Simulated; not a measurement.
Level of theory: DFT PBE, scalar-relativistic, plane waves, PAW. All cells share a 420 eV cutoff and Γ-centred k meshes spaced at most about 0.3 Å⁻¹ (2π included). No spin polarisation.

All energies are static (0 K, no zero-point motion).

Question: Which of these relaxed structures of Al₅InN₆ is the lowest in energy?
A.

```xyz
12
Lattice="3.1848 0.0000 0.0000 0.0000 3.1848 0.0000 0.0000 0.0000 13.5460" Properties=species:S:1:pos:R:3 pbc="T T T"
Al    0.0000    0.0000   11.4010
Al    1.5924    1.5924    0.0000
Al    0.0000    0.0000    2.1450
Al    1.5924    1.5924    4.2929
Al    1.5924    1.5924    9.2531
In    0.0000    0.0000    6.7730
N     1.5924    0.0000    1.0725
N     0.0000    1.5924    3.2179
N     1.5924    0.0000    5.3398
N     0.0000    1.5924    8.2061
N     1.5924    0.0000   10.3281
N     0.0000    1.5924   12.4735
```

B.

```xyz
12
Lattice="2.9870 0.0000 0.0000 0.0000 2.9870 0.0000 0.0000 0.0000 12.6168" Properties=species:S:1:pos:R:3 pbc="T T T"
Al    0.0000    0.0000   10.2803
Al    0.0000    0.0000    2.3366
Al    1.4935    1.4935    4.3304
Al    0.0000    0.0000    6.3084
Al    1.4935    1.4935    8.2864
In    1.4935    1.4935    0.0000
N     0.0000    0.0000    0.0000
N     1.4935    1.4935    2.3473
N     0.0000    0.0000    4.3252
N     1.4935    1.4935    6.3084
N     0.0000    0.0000    8.2916
N     1.4935    1.4935   10.2695
```

C.

```xyz
12
Lattice="2.9522 0.0000 0.0000 -1.4761 2.5567 0.0000 0.0000 0.0000 14.5989" Properties=species:S:1:pos:R:3 pbc="T T T"
Al    0.0000    0.0000    0.0000
Al    0.0000    1.7045   12.2572
Al    1.4761    0.8522    9.9124
Al    0.0000    1.7045    4.6865
Al    1.4761    0.8522    2.3417
In    0.0000    0.0000    7.2994
N     1.4761    0.8522   13.4284
N     0.0000    0.0000   11.0883
N     0.0000    1.7045    8.7978
N     1.4761    0.8522    5.8011
N     0.0000    0.0000    3.5106
N     0.0000    1.7045    1.1705
```

Answer: A. The next of these, C, lies 214 meV/atom higher. Forms: A P-4m2; C P-3m1; B P4/mmm. Counting N atoms around Al and In (those within 1.25 times the shortest such distance or 1.15 times the sum of covalent radii; a plus sign parts nearer from farther groups; a slash parts the counts of unlike sites): A has Al 4, In 4; C has Al 6, In 6; B has Al 5+1/6, In 4+2. All come from invented guesses.

Cells relaxed within their symmetry can be saddle points. Some candidate types were left out of the draw beforehand, so a known form may be missing.
